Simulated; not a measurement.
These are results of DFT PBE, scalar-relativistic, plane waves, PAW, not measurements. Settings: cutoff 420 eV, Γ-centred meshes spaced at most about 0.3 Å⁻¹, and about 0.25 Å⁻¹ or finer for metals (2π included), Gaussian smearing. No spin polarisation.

Each guess is relaxed in cell and atoms at zero pressure, on a coarse mesh first where it starts far from rest and then on a converged one. The steps can't lower the symmetry of the start, but it can rise. Energies are static (0 K, no zero-point motion).

Two unrelaxed guesses for Be₃SeO₂:

A.

Space group P-3m1 (No. 164). a = 4.638 Å, b = 4.638 Å, c = 3.843 Å, α = 90.00°, β = 90.00°, γ = 120.00°
| atom | site | symmetry | x | y | z |
| --- | --- | --- | --- | --- | --- |
| Be | 3e | .2/m. | 0.5000 | 0.0000 | 0.0000 |
| Se | 1b | -3m. | 0.0000 | 0.0000 | 0.5000 |
| O | 2d | 3m. | 0.6667 | 0.3333 | 0.3121 |

B.

Space group P4/mmm (No. 123). a = 2.780 Å, b = 2.780 Å, c = 8.416 Å, α = 90.00°, β = 90.00°, γ = 90.00°
```csv
atom,site,symmetry,x,y,z
Be,2g,4mm,0.0000,0.0000,0.8391
Be,1b,4/mmm,0.0000,0.0000,0.5000
Se,1c,4/mmm,0.5000,0.5000,0.0000
O,2h,4mm,0.5000,0.5000,0.3248
```

Task: Where do they end, and which end is lower?

Result: A ends lower, by 0.48 eV/atom. A: P-3m1 at 11.9 Å³/atom → P6/mmm at 14.0 Å³/atom; B: P4/mmm at 10.8 Å³/atom → P4/mmm at 16.6 Å³/atom. Counting O or Se atoms around Be (for each partner element, those within 1.25 times its shortest distance or 1.15 times the sum of covalent radii, where it is the nearest in units of that sum or under 1.3; the shortest distance is added where it is long for a bond; a slash parts the counts of unlike sites), the end of A has Be 2 and the end of B has Be 4/8 from 4.4 Å. The end of B holds Se–Se nets (shortest 2.41 Å); in the end of A the shortest Se–Se distance is 3.65 Å. End of A. Conventional cell: a = 5.161 Å, c = 3.646 Å. Be is surrounded by 2 O at 1.49 Å, 4 Be at 2.58 Å and 4 Se at 3.16 Å; around Se lie 12 Be at 3.16 Å and 12 O at 3.49 Å (long contacts); O has 3 Be at 1.49 Å, 3 O at 2.98 Å and 6 Se at 3.49 Å. End of B. Conventional cell: a = 2.411 Å, c = 17.157 Å. Around Be on a site of symmetry 4mm lie 4 O at 1.71 Å; Se is surrounded by 4 Se at 2.41 Å; O has 4 Be at 1.71 Å; 1 more site not described.

Ends held by symmetry can be saddle points. Neither end is the lowest form computed: that has space group Cm (No. 8) and lies 0.40 eV/atom below the better end. No dispersion correction is applied, so the spacing and binding between layers, chains or molecules are poorly described (P6/mmm, P4/mmm), and this can change margins and order among such cells. Some candidate types were left out of the draw beforehand, so a known form may be missing.
